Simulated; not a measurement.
**Cd4Te3Se (P-43m) at 2 levels of theory**

One geometry, relaxed with PBE; plane waves with PAW potentials, scalar-relativistic. No spin polarisation. Gaps are the least over mesh and band path; pressure is positive in compression.

```
CELL_PARAMETERS angstrom
6.51514 0.00000 0.00000
0.00000 6.51514 0.00000
0.00000 0.00000 6.51514
ATOMIC_POSITIONS crystal
Cd 0.75871 0.75871 0.24129
Cd 0.75871 0.24129 0.75871
Cd 0.24129 0.75871 0.75871
Cd 0.24129 0.24129 0.24129
Te 0.00000 0.50000 0.50000
Te 0.50000 0.00000 0.50000
Te 0.50000 0.50000 0.00000
Se 0.00000 0.00000 0.00000
```

```csv
level,cutoff (eV),k mesh,gap (eV),pressure (GPa)
PBE,420,6×6×6,0.48,0.0
```

Task: What comes out on the same cell with PBEsol?

Result:
```json
{"level": "PBEsol", "cutoff (eV)": "420", "k mesh": "6×6×6", "gap (eV)": "0.37", "pressure (GPa)": "-2.2"}
```

Spin-orbit coupling matters for the bands of heavy elements and is left out.

The cell was found from a structure generator's guess, not taken from experiment.

Timing: 3 of the runs behind this (inputs of 8 atoms) took 5 to 8.5 min of wall time each, on one thread of Intel Xeon at 2.5 GHz (Skylake/Cascade Lake). The hosts were shared with other jobs. The program was a development build.
